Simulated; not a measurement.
input.yaml

```yaml
crystal:
  lattice:
    - [0.0, 2.895128443, 2.895128443]
    - [2.895128443, 0.0, 2.895128443]
    - [2.895128443, 2.895128443, 0.0]
  atoms:
    - { symbol: Nb, position: [0.125, 0.125, 0.125] }
    - { symbol: Nb, position: [0.875, 0.875, 0.875] }
hamiltonian:
  xc: lda
  pseudopotentials:
    kind: paw
    paw:
      Nb: "pseudopotentials/Nb.paw"
basis:
  ecutwfc: 420
  fft_grid_basis: typed
kpoints:
  mp_grid: { grid: [9, 9, 9], shift: [0, 0, 0] }
magnetization:
  spin_polarized: false
scf:
  occupations: { method: fermi_dirac, width: 0.1 }
relax:
  max_steps: 60
  f_tol: 0.01
  cell: {}
output:
  write_density: true
  write_potential: true
  elf: true
  volumetric_format: npy
```

Terminal output

```
Warning: the record states the generating functional pbe (its physics header spells it `PBE`), which answers neither for hamiltonian.xc's functional nor for the lda family's — results may be inconsistent (PPs are generated against a specific XC)
Engine: dft, aarch64-unknown-linux-gnu
Pseudopotentials: kind: paw
Pseudopotential: Nb, paw, valence charge 13, recommended cutoff 420 eV (normal) 
Functional definition: SPW92
  exchange = slater_x
  correlation = pw_c
Crystal: 2 atoms, lattice volume = 48.533 Å³
Basis set: ecut = 420 eV, 941 PW (Γ)
Bands: 17, of which v1, the nominal top of the filled ones, is band 13 counted from 1 (12 counted from 0)
Symmetry: 48 space group operations
Space group: Fd-3m (ITA 227), of the structure as read, at distance tolerance 3.6e-5 Å
k-points: 35 of 729
Non-local potential: Nb, projectors of the file, l = 0: 3, l = 1: 2, l = 2: 2, l = 3: 1
PAW form: soft (Blöchl's): semilocal exchange-correlation on the pseudo side does not see the compensation charge
PAW frozen core: Nb, regenerated for the run's functional, and the local potential with it (the file was generated under x = pbe(κ = 0.804, μ = 0.2195149727645171), c = pbe(β = 0.06672455060314922))
PAW one-centre angular grid: Nb, 590 points (default); XC on 64 Gauss nodes
Initial density: superposition of atomic densities (neutral atoms: chi_scale 0, normalization atom), corrected by the library's trained network
Initial wavefunctions: pseudopotential atomic-orbital guess
Functional: x = slater, c = lda
SCF iter   1: F=—  HF=-8880.016441 eV  |F-HF|=—  |Δ(HF+E_count)|=         —  Δρ=7.75e-3  dr2=7.53e-3  ethr=1.77e-3  ⟨swp⟩=5.1  Hψ=2993  notcnv=0
SCF iter   2: F=—  HF=-8880.016285 eV  |F-HF|=—  |Δ(HF+E_count)|=   1.56e-4  Δρ=4.25e-3  dr2=2.60e-3  ethr=2.90e-5  ⟨swp⟩=1.0  Hψ=877  notcnv=0
SCF iter   3: F=—  HF=-8880.016541 eV  |F-HF|=—  |Δ(HF+E_count)|=   2.56e-4  Δρ=4.41e-4  dr2=1.47e-4  ethr=1.00e-5  ⟨swp⟩=1.0  Hψ=595  notcnv=0
SCF iter   4: F=—  HF=-8880.016530 eV  |F-HF|=—  |Δ(HF+E_count)|=   1.08e-5  Δρ=7.92e-5  dr2=4.52e-6  ethr=5.66e-7  ⟨swp⟩=2.2  Hψ=727  notcnv=0
SCF iter   5: F=—  HF=-8880.016533 eV  |F-HF|=—  |Δ(HF+E_count)|=   2.80e-6  Δρ=1.91e-5  dr2=1.44e-7  ethr=1.74e-8  ⟨swp⟩=2.0  Hψ=721  notcnv=0
SCF iter   6: F=-8880.016533 eV  HF=-8880.016533 eV  |F-HF|=3.70e-9  |Δ(HF+E_count)|=   7.77e-8  Δρ=3.59e-6  dr2=4.16e-9  ethr=3.85e-10  ⟨swp⟩=7.3  Hψ=3353  notcnv=0
SCF 1 converged in 6 iterations: F = -8880.016533 eV  dr2 = 4.16e-9
relax step   1: F+E_penalty+E_count = -8880.01653323 eV  Δ(F+E_penalty+E_count) = +0.000e0 eV  max|allowed force component| = 2.776e-17 eV/Å  Δτ_max = 0.0000 Å  P = -1.338 GPa  Ω = 48.533 Å³  (6 SCF iters, dr2 threshold 1.00e-7 eV, accepted)
Crystal: 2 atoms, lattice volume = 47.574 Å³
...
iter 6 did not close the SCF: its close was put off for the readings that it lacked (scf_convergence_deferred on its scf_iter line)
SCF iter   6: F=-8880.020111 eV  HF=-8880.020111 eV  |F-HF|=1.82e-12  |Δ(HF+E_count)|=  1.82e-12  Δρ=7.11e-10  dr2=2.03e-16  ethr=1.00e-12  ⟨swp⟩=1.0  Hψ=595  notcnv=0
SCF iter   7: F=-8880.020111 eV  HF=-8880.020111 eV  |F-HF|=3.64e-12  |Δ(HF+E_count)|=  1.82e-12  Δρ=2.46e-10  dr2=3.08e-17  ethr=1.00e-12  ⟨swp⟩=1.9  Hψ=1448  notcnv=0
SCF 4 converged in 7 iterations: F = -8880.020111 eV  dr2 = 3.08e-17
relax step   4: F+E_penalty+E_count = -8880.02011087 eV  Δ(F+E_penalty+E_count) = +4.523e-5 eV  max|allowed force component| = 1.850e-16 eV/Å  Δτ_max = 0.0000 Å  P = -0.006 GPa  Ω = 47.691 Å³  stress off target by 5.76e-3 GPa  SCF on the basis re-selected at this cell (its energy is not comparable with the rows above)  (7 SCF iters)
basis re-selected at this cell: Δ(F+E_penalty+E_count) = +4.523e-5 eV, ΔP = -0.001 GPa vs the last step (what re-selecting the basis moved, of the pressure what is left beyond the Pulay correction that the steps carried, after the strain that the cell walked since its last selection, with what the two solves' SCF thresholds leave and, on support functions, any second-order correction that the steps lacked; it is no measure of the basis error at this ecutwfc). This SCF's stress stands 5.76e-3 GPa from its target on what of the cell is left free (relax.cell.stress_tol is 5.00e-2 GPa) and its largest allowed force component is 1.85e-16 eV/Å (relax.f_tol is 1.00e-2 eV/Å): within both
SCF converged after 7 iterations
Free energy (F): -8880.020111 eV
Harris-Foulkes:  -8880.020111 eV  (|F-HF|=3.64e-12)
Internal energy: -8879.917587 eV  (E = F + TS)
E sigma→0 (E₀):  -8879.968849 eV
Entropy (-TS):   -0.102524 eV (-51.262 meV/atom)
Fermi energy:    12.256827 eV
--- Per-component energies (eV) ---
  E_band       = -274.979814
  E_kinetic    = 795.436934
  E_local      = -2075.038529  (includes V_loc(G=0)·N_el)
  E_nonlocal   = 258.838902
  E_hartree    = 697.298887
  E_xc         = -346.673430
  E_vxc        = -422.495473  (∫ρ·V_xc dr)
  E_paw        = -5933.416568  (= ΣΔE_a)
  E_vpaw       = -226.319436  (= ΣTr[D̂ρ^β])
  E_aug_tail   = 0.000014  (compensation charges beyond the density's cutoff)
  E_ewald      = -2277.215185
  E_core_change = 0.851389  (= ΣΔE_core)
  E_smearing   = -0.102524  (= −TS)
  E_closure    = 0.000000  (closes the sum)
  Σ components = -8880.020111   (vs F -8880.020111, Δ=0.00e0)
--- Forces (eV/Å), atoms counted from 1 ---
  atom   1  Nb     0.00000000     0.00000000     0.00000000
  atom   2  Nb    -0.00000000    -0.00000000    -0.00000000
  max |Σ_I F_I| component: 7.40e-17 eV/Å
--- Stress (GPa, compression-positive) ---
       -0.005764       0.000000       0.000000
        0.000000      -0.005764       0.000000
        0.000000       0.000000      -0.005764
  P = ⅓ Tr σ = -0.0058 GPa (-0.058 kbar)
--- Band table (eV; the first three rows and the last of 35) ---
  k-point 0: bands = ["-42.1609", "-41.2663", "-18.6576", "-18.6576", "-18.6576", "-17.3029", "-17.3029", "-17.3029", "7.6721", "10.5454", "10.5454", "11.6906", "11.6906", "11.6906", "14.2960", "14.2960", "14.2960"]
  k-point 1: bands = ["-42.1417", "-41.2874", "-18.6793", "-18.6793", "-18.6579", "-17.3013", "-17.2786", "-17.2786", "7.8965", "10.4453", "10.4453", "11.6678", "11.8913", "11.8913", "13.9343", "14.2495", "14.2495"]
  k-point 2: bands = ["-42.0884", "-41.3456", "-18.7310", "-18.7310", "-18.6603", "-17.2951", "-17.2202", "-17.2202", "8.5100", "10.3559", "10.3559", "11.6451", "12.1040", "12.1040", "13.1299", "14.3109", "14.3109"]
  k-point 34: bands = ["-41.7836", "-41.6649", "-19.0124", "-18.9709", "-18.0997", "-17.8430", "-16.9570", "-16.9195", "9.4788", "9.5431", "11.6030", "11.9263", "12.6265", "12.7244", "13.1883", "13.6514", "16.5159"]
--- Relaxed structure (3 steps of the walk, 3 accepted, 1 SCFs on fresh bases) ---
  F+E_penalty+E_count = -8880.02011087 eV   max|allowed force component| = 1.850e-16 eV/Å   (the final SCF, on the basis selected at the relaxed cell)
  cell:  # Å, volume = 47.6909 Å³
    - [-2.038148813158236e-34, 2.878293861186931, 2.878293861186931]
    - [2.878293861186931, -8.662132455922502e-34, 2.878293861186931]
    - [2.878293861186931, 2.878293861186931, -1.0190744065791182e-33]
  atoms:
    - { symbol: Nb, position: [0.125, 0.125, 0.125] }
    - { symbol: Nb, position: [0.8749999999999999, 0.8749999999999999, 0.8749999999999999] }
```

Timing: the run behind this (2 atoms in its input) took 3.8 s on 2 threads of Arm Neoverse V1. The host was shared, so the time is rough. The program was a development build.
